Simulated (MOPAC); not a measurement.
Settings test, MOPAC on CdSnAs2

Simulated with MOPAC 23.2.5. This is a test of settings. The cell was built from a prototype and was relaxed with r2SCAN in plane waves (unnamed code). It may be hypothetical. All runs are without spin polarisation.

The symmetry is R3m (No. 160, trigonal); conventional cell a = 4.344 Å, c = 21.037 Å, 28.66 Å³ an atom. Cd is surrounded by 4 As at 2.58–2.77 Å; Sn is surrounded by 4 As at 2.56–2.73 Å; As is surrounded by 1 Sn at 2.56 Å and 3 Cd at 2.58 Å; As is surrounded by 3 Sn at 2.73 Å and 1 Cd at 2.77 Å.

The base run uses PM7 on a cluster of 108 atoms.

```
PM7 1SCF GRADIENTS AUX(PRECISION=6) THREADS=1
crystal as a cluster of 3x3x1 conventional cells

Cd 4.344394 1 2.508237 1 -6.828831 1
Sn 2.172197 1 1.254118 1 -3.658959 1
As 2.172197 1 1.254118 1 -6.214951 1
As 2.172197 1 1.254118 1 -16.606586 1
Cd 2.172197 1 6.270592 1 -6.828831 1
Sn -0.000000 1 5.016474 1 -3.658959 1
As -0.000000 1 5.016474 1 -6.214951 1
As 0.000000 1 5.016474 1 -16.606586 1
Cd 2.172197 1 3.762355 1 -20.853811 1
Sn -0.000000 1 2.508237 1 -17.683939 1
As -0.000000 1 2.508237 1 -20.239931 1
As 0.000000 1 2.508237 1 -9.594096 1
Cd 2.172197 1 1.254118 1 -13.841321 1
Sn 0.000000 1 -0.000000 1 -10.671449 1
As -0.000000 1 -0.000000 1 -13.227441 1
As 0.000000 1 -0.000000 1 -2.581606 1
Cd 0.000000 1 10.032948 1 -6.828831 1
Sn -2.172197 1 8.778829 1 -3.658959 1
As -2.172197 1 8.778829 1 -6.214951 1
As -2.172197 1 8.778829 1 -16.606586 1
Cd 0.000000 1 7.524711 1 -20.853811 1
Sn -2.172197 1 6.270592 1 -17.683939 1
[... 73 lines left out ...]
As 6.516591 1 6.270592 1 -9.594096 1
Cd 8.688787 1 5.016474 1 -13.841321 1
Sn 6.516591 1 3.762355 1 -10.671449 1
As 6.516591 1 3.762355 1 -13.227441 1
As 6.516591 1 3.762355 1 -2.581606 1
Cd 0.000000 1 -0.000000 1 -20.853811 1
Sn 4.344394 1 10.032948 1 -17.683939 1
As 4.344394 1 10.032948 1 -20.239931 1
As 4.344394 1 10.032948 1 -9.594096 1
Cd 6.516591 1 8.778829 1 -13.841321 1
Sn 4.344394 1 7.524711 1 -10.671449 1
As 4.344394 1 7.524711 1 -13.227441 1
As 4.344394 1 7.524711 1 -2.581606 1
Tv -6.516591 1 11.287066 1 -0.000000 1
Tv 13.033181 1 0.000000 1 0.000000 1
Tv 0.000000 1 -0.000000 1 -21.037470 1
```

Command: `mopac run.mop`. It took 38 s on 1 thread of Arm Neoverse V1 (shared host), peak memory 0.12 GiB.

It converged with a gap of 4.34 eV. MOPAC's gap is a Hartree-Fock orbital gap, usually far wider than a measured one, and its energy is the heat of formation.

Each further run moved one setting: method (Hamiltonian); CUTOFP (reach of the lattice sums in Å); cluster (size of the cluster in conventional cells). Changes are from the base run, which isn't itself converged in every setting; energies of another Hamiltonian, functional, basis or charge aren't compared.

```csv
setting,how it ended,gap change (eV),energy change (meV/atom),time (s)
method = MNDO,refused,–,–,0.05
CUTOFP = 40,converged,0.00,-0.6,40
method = RM1,refused,–,–,0.05
method = AM1,refused,–,–,0.05
method = PM8 (poor on purpose),refused,–,–,0.05
cluster = 1x1x1 (poor on purpose),refused,–,–,0.05
```

With method = MNDO nothing was computed: the Hamiltonian has no parameters for an element here. CUTOFP = 40 changes nothing that matters here. With method = RM1 nothing was computed: the Hamiltonian has no parameters for an element here. With method = AM1 nothing was computed: the Hamiltonian has no parameters for an element here. With method = PM8 nothing was computed: the Hamiltonian has no parameters for an element here. With cluster = 1x1x1 nothing was computed: the program stopped at its input check.

The end of the log, shortened, for method = MNDO:

```
    NO.       ATOM           X           Y           Z
 DATA ARE NOT AVAILABLE FOR ELEMENT NO. 48
 Sn: (MNDO): M.J.S.DEWAR,G.L.GRADY,J.J.P.STEWART, J.AM.CHEM.SOC.,106 6771 (1984)
          SOME ELEMENTS HAVE BEEN SPECIFIED FOR WHICH
          NO PARAMETERS ARE AVAILABLE.  CALCULATION STOPPED.
          Parameters for some elements are missing
           Empirical Formula: Cd27 Sn27 As54  =   108 atoms
 *     Error and normal termination messages reported in this calculation     *
 * Parameters for some elements are missing                                   *
 * JOB ENDED NORMALLY                                                         *
 TOTAL JOB TIME:             0.00 SECONDS
 == MOPAC DONE ==
```

No spin-orbit coupling is included; it can move band edges with weight on the heavy atoms by tenths of an eV.
